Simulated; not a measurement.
# HfCo (CsCl type): a single-point run

Aim: a sound single-point run of HfCo (CsCl type). The structure is shown as the input types it.

Program: an electronic-structure code. Level of theory: DFT r2SCAN, scalar-relativistic, plane waves, PAW. These are calculated values, not measurements.

2 further runs of the same task are left out: 2 that didn't finish.

## Step 1: Starting point

The structure is cubic, space group Pm-3m (No. 221). The conventional cell has a = 2.537 Å, b = 2.537 Å, c = 2.537 Å, α = 90.00°, β = 90.00°, γ = 90.00°. Hf (site symmetry m-3m) has 8 Co at 2.20 Å as nearest neighbours. Around Co (site symmetry m-3m) lie 8 Hf at 2.20 Å.

As a file:

```xyz
2
Lattice="2.5369 0.0000 0.0000 0.0000 2.5369 0.0000 0.0000 0.0000 2.5369" Properties=species:S:1:pos:R:3 pbc="T T T"
Hf    0.0000    0.0000    0.0000
Co    1.2685    1.2685    1.2685
```

## Step 2: Input and run

input.yaml

```yaml
crystal:
  lattice:
    - [2.53694215, 0.0, 0.0]
    - [0.0, 2.53694215, 0.0]
    - [0.0, 0.0, 2.53694215]
  atoms:
    - { symbol: Hf, position: [0.0, 0.0, 0.0] }
    - { symbol: Co, position: [0.5, 0.5, 0.5], spin: 1.5 }
basis:
  ecutwfc: 500
  ecutrho_ratio: 4
kpoints:
  mp_grid: { grid: [10, 10, 10] }
hamiltonian:
  xc: r2scan
scf:
  occupations: { method: gaussian, width: 0.05 }
  max_iter: 50
output:
  forces: true
  stress: true
magnetization:
  spin_polarized: true
```

On the command line:

```sh
$ dft run input.yaml --threads 2 --pin off --max-ram 2662MiB --backend cpu --events-out ev --progress --plain --runs-dir out
```

What happens when this is run?

The program finished normally, with warnings (seeded moment not kept, stability check not made). It gives a pressure of 377 GPa, which is large; a structure far from rest gives such values too, whatever the setting.

All distances are much too short, so cores begin to overlap. The shortest distance in the input is 2.20 Å, between atoms 1 (Hf) and 2 (Co).

Remedy: use the intended lattice or bond lengths.

Of two timed runs behind this (inputs of 2 atoms), the shorter needed 9.1 s of wall time and the longer 12 s, on 2 threads of Arm Neoverse V2. For example: r2SCAN single point, 12 s. The hosts were shared with other jobs. The program was a development build.
